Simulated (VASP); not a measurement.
# AlFe: Mössbauer parameters

AlFe, Pm-3m (no. 221), 2 atoms in the cell. R2SCAN, Moessbauer parameters; PAW potentials Fe, Al (PBE set).

## Input

INCAR:
```
ALGO = Normal
EDIFF = 1E-7
ENCUT = 400
ISMEAR = 1
ISPIN = 2
KPAR = 2
LASPH = T
LCHARG = F
LEFG = T
LHYPERFINE = T
LMAXMIX = 4
LMIXTAU = T
LORBIT = 11
LREAL = F
LWAVE = F
MAGMOM = 3 0
METAGGA = R2SCAN
NELM = 120
NGYROMAG = 1.3789 11.1031
PREC = Accurate
QUAD_EFG = 160 146.6
SIGMA = 0.1
```

KPOINTS:
```
k-points
0
Gamma
  15 15 15
```

POSCAR:
```
AlFe
1.0
    2.9100000000      0.0000000000      0.0000000000
    0.0000000000      2.9100000000      0.0000000000
    0.0000000000      0.0000000000      2.9100000000
Fe Al
1 1
Direct
    0.5000000000      0.5000000000      0.5000000000
    0.0000000000      0.0000000000      0.0000000000
```

Commands:
```
cat potpaw_PBE.64/Fe/POTCAR potpaw_PBE.64/Al/POTCAR > POTCAR
mpirun -np 2 vasp_std > vasp.out
```

## Result

Resonant nuclei:

| Atoms | Quadrupole splitting (mm/s) | Contact field (T) |
|---|---|---|
| Fe1 | 0.00 | -11.5 |

Isotopes: Fe-57, excited state, Al-27.

Limits: The run is of a ferromagnetic state; the crystal's own order may differ; these potentials hold the 3s shell of Fe in the core; contact fields depend strongly on where it sits.

VASP 6.6.1 took 73 s on 2 cores (AMD EPYC 9R45 (Zen 5)), a shared host.
